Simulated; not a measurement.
KH built on the CsCl prototype (r2SCAN geometry), in the program:

```
CELL_PARAMETERS angstrom
3.36441 0.00000 0.00000
0.00000 3.36441 0.00000
0.00000 0.00000 3.36441
ATOMIC_POSITIONS crystal
K 0.00000 0.00000 0.00000
H 0.50000 0.50000 0.50000
```

G0W0@PBE with 143 empty bands, a screening cutoff of 140 eV and a 4×4×4 mesh (PAW, contour deformation) gives 4.396 eV over the mesh points, from a PBE gap of 2.245 eV; it sums over 148 bands with 147 plane waves in the screening and a wave cutoff of 420 eV. G0W0 here is at a finite number of bands, screening cutoff and k mesh, not at the basis limit. No spin polarisation. The prototype was imposed, so other structures may be more stable.

(1) Estimate the gap with frequency model Godby-Needs pole.

(2) Estimate the gap with empty bands 61, screening cutoff 80 eV.

(3) Another run gave a Kohn-Sham gap of 2.245 eV and a G0W0 gap of 4.435 eV, summing over 268 bands with 251 plane waves in the screening and a wave cutoff of 420 eV. What was changed?

(4) Another run gave a Kohn-Sham gap of 2.244 eV and a G0W0 gap of 4.381 eV, summing over 148 bands with 147 plane waves in the screening and a wave cutoff of 980 eV. What was changed?

## Answers

(1) 4.556 eV (+0.160 eV), from a Kohn-Sham gap of 2.245 eV.

(2) 4.273 eV (-0.123 eV), from a Kohn-Sham gap of 2.245 eV.

(3) Empty bands 263, screening cutoff 210 eV. The counts of bands and plane waves show it.

(4) Potentials of the kind norm-conserving. The wave cutoff gives it away.

Time and hardware: 5 timed runs behind this (inputs of 2 atoms) took 2.3 to 27 s of wall time each (median 7.3 s), on 2 threads of Arm Neoverse V1. Launch command: `dft run input.yaml --threads 2 --pin off --max-ram 3686MiB --backend cpu --events-out ev --progress --plain --runs-dir out`. The hosts were shared, and the program was a development build.
